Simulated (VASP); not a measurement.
## KCl: single point with LDA

**What was measured.**

From a printed reference work, monograph, for a bulk crystal of KCl: band gap 8.68 eV.

The system is KCl.

```
K Cl
1.0
     0.00000    3.03906    3.03906
     3.03906    0.00000    3.03906
     3.03906    3.03906    0.00000
K Cl
1 1
Direct
  0.00000 0.00000 0.00000
  0.50000 0.50000 0.50000
```

```yaml
Program: VASP 6.6.1
Task: single point
Functional: LDA
Potentials_or_basis: VASP PAW LDA potentials, release 64 (K_sv, Cl)
Cutoff: 500 eV
k_mesh: 6 × 6 × 6
Occupations: gaussian, width 0.02 eV
Spin: no spin polarisation
```

```
Pressure               : 0.1 GPa
Band gap on the k mesh : 5.11 eV
```

Levels at points of the mesh, in eV from the valence-band top:
```
           k point  band 5  band 6  band 7  band 8  band 9  band 10  band 11  band 12
(0.00, 0.00, 0.00)  -10.31    0.00    0.00    0.00    5.11     8.11     8.11     8.11
(0.50, 0.00, 0.00)   -9.98   -1.34   -0.44   -0.44    7.48     8.66    10.60    10.60
(0.50, 0.50, 0.00)  -10.40   -0.76   -0.25   -0.25    6.04     8.46    10.23    10.27
```

It took 8.9 s on 1 thread of AMD EPYC 7R13, on a shared host, peak memory 0.15 GiB.

Measured gap of KCl: 8.68 eV (a printed reference work, monograph). This calculation gives 5.11 eV (-3.57 eV). The value is that of LDA, without temperature or zero-point motion. Semilocal functionals fall short of measured gaps as a rule.
